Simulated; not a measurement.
Input

```yaml
crystal:
  lattice:
    - [-1.5912945503, 1.5912945503, 1.5912945503]
    - [1.5912945503, -1.5912945503, 1.5912945503]
    - [1.5912945503, 1.5912945503, -1.5912945503]
  atoms:
    - { symbol: Ag, position: [0.0, 0.0, 0.0] }
hamiltonian:
  xc: lda
  pseudopotentials:
    kind: paw_fr
    paw:
      Ag: "pseudopotentials/Ag.paw"
basis:
  ecutwfc: 420
  fft_grid_basis: typed
kpoints:
  mp_grid: { grid: [14, 14, 14], shift: [0, 0, 0] }
magnetization:
  noncollinear: true
  spin_orbit: true
scf:
  occupations: { method: fermi_dirac, width: 0.1 }
```

Output

```
Warning: the record states the generating functional pbe (its physics header spells it `PBE`), which answers neither for hamiltonian.xc's functional nor for the lda family's — results may be inconsistent (PPs are generated against a specific XC)
Engine: dft, aarch64-unknown-linux-gnu
Pseudopotentials: kind: paw_fr
Pseudopotential: Ag, paw_fr, valence charge 19, recommended cutoff 420 eV (normal) 
Functional definition: SPW92
  exchange = slater_x
  correlation = pw_c
non-collinear run that drives no moment, with spin-orbit: no starting moment large enough to seed its density (crystal.atoms[].spin), no starting occupations that ask for one, no magnetisation constraint and no magnetic field, so the semilocal B_xc is pinned to zero
Crystal: 1 atoms, lattice volume = 16.118 Å³
Basis set: ecut = 420 eV, 321 PW (Γ)
Bands: 28, of which v1, the nominal top of the filled ones, is band 19 counted from 1 (18 counted from 0)
Symmetry: 48 space group operations + 48 with time reversal
Magnetic group: BNS 229.141 (UNI 1643), of the structure as read, at distance tolerance 2.5e-5 Å
k-points: 104 of 2744
Projection manifold: j_resolved (fully-relativistic pseudo-atomic orbitals)
Non-local potential: Ag, projectors of the file, l = 0: 3, l = 1: 4, l = 2: 4, l = 3: 2
PAW form: soft (Blöchl's): semilocal exchange-correlation on the pseudo side does not see the compensation charge
PAW frozen core: Ag, regenerated for the run's functional, and the local potential with it (the file was generated under x = pbe(κ = 0.804, μ = 0.2195149727645171), c = pbe(β = 0.06672455060314922))
PAW one-centre angular grid: Ag, 590 points (default); XC on 64 Gauss nodes
Initial density: superposition of atomic densities (chi_scale 0.1, normalization cell)
Initial wavefunctions: pseudopotential atomic-orbital guess
Functional: x = slater, c = lda
SCF iter   1: F=—  HF=-7460.801776 eV  |F-HF|=—  |Δ(HF+E_count)|=         —  Δρ=9.25e-2  dr2=1.42e0  dr2_m=0.00e0 (ungated)  ethr=3.10e-3  |M|=0.00e0 ∫|m|=0.00e0 μB  |m|>n=0.0e0 m-floor=0.0e0 τ_xc=0.0e0  β_m=0.30  ⟨swp⟩=6.7  Hψ=6759  notcnv=0  defer=34
spin=Noncollinear: Kerker preconditioning applied to the charge; magnetization (m_x, m_y, m_z) channels mix plain (no charge-response kernel on spin).
SCF iter   2: F=—  HF=-7460.536273 eV  |F-HF|=—  |Δ(HF+E_count)|=   2.66e-1  Δρ=5.26e-2  dr2=4.83e-1  dr2_m=0.00e0 (ungated)  ethr=3.10e-3  |M|=0.00e0 ∫|m|=0.00e0 μB  |m|>n=0.0e0 m-floor=0.0e0 τ_xc=0.0e0  β_m=0.49  ⟨swp⟩=2.1  Hψ=2216  notcnv=0  defer=294
SCF iter   3: F=—  HF=-7460.392607 eV  |F-HF|=—  |Δ(HF+E_count)|=   1.44e-1  Δρ=1.40e-2  dr2=1.81e-2  dr2_m=0.00e0 (ungated)  ethr=2.54e-3  |M|=0.00e0 ∫|m|=0.00e0 μB  |m|>n=0.0e0 m-floor=0.0e0 τ_xc=0.0e0  β_m=0.74  ⟨swp⟩=2.1  Hψ=2097  notcnv=0  defer=298
SCF iter   4: F=—  HF=-7460.388647 eV  |F-HF|=—  |Δ(HF+E_count)|=   3.96e-3  Δρ=1.97e-3  dr2=2.91e-4  dr2_m=0.00e0 (ungated)  ethr=9.51e-5  |M|=0.00e0 ∫|m|=0.00e0 μB  |m|>n=0.0e0 m-floor=0.0e0 τ_xc=0.0e0  β_m=0.87  ⟨swp⟩=2.0  Hψ=2679  notcnv=0  defer=298
SCF iter   5: F=—  HF=-7460.388657 eV  |F-HF|=—  |Δ(HF+E_count)|=   9.29e-6  Δρ=5.49e-4  dr2=2.39e-5  dr2_m=0.00e0 (ungated)  ethr=1.53e-6  |M|=0.00e0 ∫|m|=0.00e0 μB  |m|>n=0.0e0 m-floor=0.0e0 τ_xc=0.0e0  β_m=0.94  ⟨swp⟩=1.0  Hψ=1311  notcnv=0  defer=298
SCF iter   6: F=—  HF=-7460.388647 eV  |F-HF|=—  |Δ(HF+E_count)|=   9.78e-6  Δρ=1.34e-4  dr2=2.19e-6  dr2_m=0.00e0 (ungated)  ethr=1.26e-7  |M|=0.00e0 ∫|m|=0.00e0 μB  |m|>n=0.0e0 m-floor=0.0e0 τ_xc=0.0e0  β_m=0.97  ⟨swp⟩=2.5  Hψ=2369  notcnv=0  defer=298
SCF iter   7: F=-7460.388646 eV  HF=-7460.388646 eV  |F-HF|=2.05e-9  |Δ(HF+E_count)|=   2.98e-7  Δρ=1.46e-5  dr2=2.04e-8  dr2_m=0.00e0 (ungated)  ethr=5.26e-10  |M|=0.00e0 ∫|m|=0.00e0 μB  |m|>n=0.0e0 m-floor=0.0e0 τ_xc=0.0e0  ⟨swp⟩=1.5  Hψ=3909  notcnv=0
SCF 1 converged in 7 iterations: F = -7460.388646 eV  dr2 = 2.04e-8
SCF converged after 7 iterations
Magnetization: |M| = 0.0000 μB,  M = (+0.0000, +0.0000, +0.0000) μB
Absolute magnetization: 0.0000 μB (∫|m|)
  site 0: m = (+0.0000, +0.0000, +0.0000) μB, |m| = 0.0000 μB  (R = 1.14 Å)
Free energy (F): -7460.388646 eV
Harris-Foulkes:  -7460.388646 eV  (|F-HF|=2.05e-9)
Internal energy: -7460.374041 eV  (E = F + TS)
E sigma→0 (E₀):  -7460.381344 eV
Entropy (-TS):   -0.014605 eV (-14.605 meV/atom)
Fermi energy:    18.304252 eV
--- Per-component energies (eV) ---
  E_band       = -219.169320
  E_kinetic    = 528.350710
  E_local      = -2107.897703  (includes V_loc(G=0)·N_el)
  E_nonlocal   = 84.586786
  E_hartree    = 961.632454
  E_xc         = -184.320088
  E_vxc        = -235.441687  (∫ρ·V_xc dr)
  E_paw        = -3771.390023  (= ΣΔE_a)
  E_vpaw       = -412.028122  (= ΣTr[D̂ρ^β])
  E_aug_tail   = 0.000252  (compensation charges beyond the density's cutoff)
  E_ewald      = -2972.065323
  E_core_change = 0.728894  (= ΣΔE_core)
  E_smearing   = -0.014605  (= −TS)
  E_closure    = -0.000000  (closes the sum)
  Σ components = -7460.388646   (vs F -7460.388646, Δ=0.00e0)
```

Command:

```sh
dft run input.yaml --threads 2 --pin off --max-ram 5120MiB --backend cpu --events-out ev --progress --plain --runs-dir out
```

On 2 threads of Arm Neoverse N1 (shared host) this took about 4.4 s of wall time and 8.1 s of CPU time, with 0.34 GiB at the peak.
